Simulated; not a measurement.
A generator proposed this cell of Sc₃AlN₄.

```
Sc Al N
1.0
     4.82199    0.00000    0.00000
     0.00000    4.82199    0.00000
     0.00000    0.00000    4.82199
Sc Al N
3 1 4
Direct
  0.00000 0.00000 0.50000
  0.50000 0.00000 0.00000
  0.00000 0.50000 0.00000
  0.50000 0.50000 0.50000
  0.50000 0.50000 0.00000
  0.00000 0.50000 0.50000
  0.50000 0.00000 0.50000
  0.00000 0.00000 0.00000
```

All numbers below come from DFT PBE, scalar-relativistic, plane waves, PAW. Plane waves to 420 eV, a k mesh through Γ of 4×4×4 on the computed 8-atom cell and Gaussian smearing (0.10 eV); no spin polarisation.

The zero of energy is the elements' standard structures at the same level (N₂ as a molecule); no fitted shifts are applied.

Question: Estimate its pressure, forces and energy as it stands.

Answer: The pressure is -30.1 GPa (it wants to contract), the largest force is 0.00 eV/Å (symmetry fixes the atoms), and the energy is −1.23 eV/atom against the elements. The shortest distance is 2.41 Å.

Question: Is it a good guess?

Answer: A rough one: relaxing gains about 0.37 eV/atom in 9 ionic steps and ends at −1.603 eV/atom on the finer mesh. The symmetry stays Pm-3m (No. 221). The volume per atom shrinks by 22.4 %, from 14.0 to 10.9 Å³. The shortest distance goes from 2.41 Å (Al–N and Sc–N) to 2.22 Å (Al–N and Sc–N). Conventional cell: a = 4.430 Å. Sc is surrounded by 6 N at 2.22 Å, 4 Al at 3.13 Å and 8 Sc at 3.13 Å; Al has 6 N at 2.22 Å and 12 Sc at 3.13 Å; N on a site of symmetry 4/mmm has 2 Al at 2.22 Å and 4 Sc at 2.22 Å; 1 more site not described.

The last run used an 8×8×8 mesh for its 8-atom cell and Gaussian smearing of 0.02 eV. The relaxation can't lower the symmetry of the start, and the grade says only how near the guess is to its own end. Symmetry constrained the relaxation, so the result can be a saddle point. Another cell of Sc3AlN4 relaxed alike, in Cmmm, lies 33 meV/atom lower, so this cell isn't the stable form at this level.

Wall-clock times with 8 atoms in the input, where recorded: PBE single point (2 runs), 5.9 to 14 s each; PBE cell relaxation (3 runs), 29 s to 1.8 min each. They ran on one thread of Intel Xeon at 2.7 GHz. Launch command: `dft run input.yaml --threads 1 --pin off --max-ram 2560MiB --backend cpu --events-out ev --progress --plain --runs-dir out`. This isn't a like-for-like benchmark. The hosts were shared, so the times are rough. The program was a development build.
